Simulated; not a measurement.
Pressure against volume in Li2Ge4N

The cell was found from a proposed guess, not taken from experiment.

These are results of DFT PBE, scalar-relativistic, plane waves, PAW, not measurements. Plane waves to 420 eV, an 8×8×4 mesh through Γ for the 7-atom cell and 0.10 eV Gaussian smearing; no spin polarisation.

```
Li Ge N
1.0
     3.92965    0.00000    0.00000
     0.00000    3.92965    0.00000
     0.00000    0.00000    7.28498
Li Ge N
2 4 1
Cartesian
  0.0000 1.9648 0.0000
  1.9648 0.0000 0.0000
  0.0000 0.0000 1.9537
  0.0000 0.0000 5.3313
  1.9648 1.9648 4.8889
  1.9648 1.9648 2.3961
  0.0000 0.0000 0.0000
```

The cell was set to several volumes, with shape and atoms relaxed at each where symmetry leaves them free. Pressure is positive in compression, and energies count from the lowest row. No row has a gap on its mesh.

```
row  V (Å³/atom)  P (GPa)  ΔE (meV/atom)
  1       14.142     9.33           49.7
  2       14.624        ?              ?
  3       15.107     3.86           10.9
  4       15.589     1.77            2.5
  5       16.071    -0.02            0.0
  6       16.553    -1.49            2.4
  7       17.035    -2.73            8.9
  8       17.678    -4.06           22.7
```

**Question.** Find B = −V·ΔP/ΔV from rows 4 and 6 and from rows 1 and 3, and from the two its slope B′ and its value B0 at zero pressure.

**Answer.** Rows 4 and 6 give −(15.589 + 16.553)/2 × (-1.49 − (1.77))/(16.553 − 15.589) = 54.3 GPa at a mean pressure of 0.14 GPa. Rows 1 and 3 give −(14.142 + 15.107)/2 × (3.86 − (9.33))/(15.107 − 14.142) = 82.9 GPa at a mean pressure of 6.59 GPa. So B′ = (82.9 − 54.3)/(6.59 − (0.14)) = 4.43 and B0 = 54.3 − 4.43 × (0.14) = 53.7 GPa. A third-order Birch–Murnaghan fit to all the energies gives B0 = 54.1 GPa and B′ = 4.8.

**Question.** Estimate the pressure and energy of row 2.

**Answer.** From row 5, V0 = 16.071 × (1 + (-0.02)/53.7) = 16.065 Å³/atom. Murnaghan's form P = (B0/B′)·[(V0/V)^B′ − 1] gives (53.7/4.43) × [(16.065/14.624)^4.43 − 1] = 6.26 GPa; the computed pressure is 6.37 GPa, so the estimate is off by -0.11 GPa. The work of compression from row 3, with the mean of the two pressures, gives ΔE = 10.9 + (6.26 + 3.86)/2 × (15.107 − 14.624)/160.2 × 1000 = 26.2 meV/atom (1 eV/Å³ = 160.2 GPa); the computed value is 26.2 meV/atom.

All volumes keep the k mesh of the relaxed cell. A later test with randomly moved atoms came back to the same energy, though modes that don't fit the test's cell weren't probed.

Wall-clock times with 7 atoms in the input, where recorded: PBE cell relaxation (2 runs), 19 to 71 s each; PBE fixed-volume relaxation (7 runs), 50 to 88 s each. They ran on one thread of Arm Neoverse V2. Launch command: `dft run input.yaml --threads 1 --pin off --max-ram 2560MiB --backend cpu --events-out ev --progress --plain --runs-dir out`. The times give a sense of scale, and aren't a controlled comparison. The hosts were shared, and the program was a development build.
